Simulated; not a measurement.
Equation of state of tin, dhcp

All numbers below come from an electronic-structure code, DFT, revPBE, plane waves (420 eV) with PAW, scalar-relativistic. The PAW files were generated under PBE, with cores re-solved for the functional.

The cell is scaled uniformly from the relaxed one, with fractional coordinates and shape fixed. Energies are extrapolated to zero smearing, pressures are those at the given smearing. Magnetic state: spin not included.

```tsv
V (Å³/atom)	E − E₀ (meV/atom)	P (GPa)
25.036	75.8	7.79
26.174	32.2	4.66
27.312	8.3	2.18
28.450	0.1	0.20
29.588	4.5	-1.39
30.726	19.0	-2.66
31.864	41.7	-3.67
```

(1) Fit a third-order Birch-Murnaghan equation.

## Answers

(1) V₀ = 28.58 Å³/atom, B₀ = 43 GPa, B₀′ = 4.5.

Time and hardware: 7 timed runs behind this (revPBE equation of state; inputs of 4 atoms) took 2.9 to 4.1 s of wall time each (median 3.4 s), on 2 threads (processor not recorded). The program was a development build.
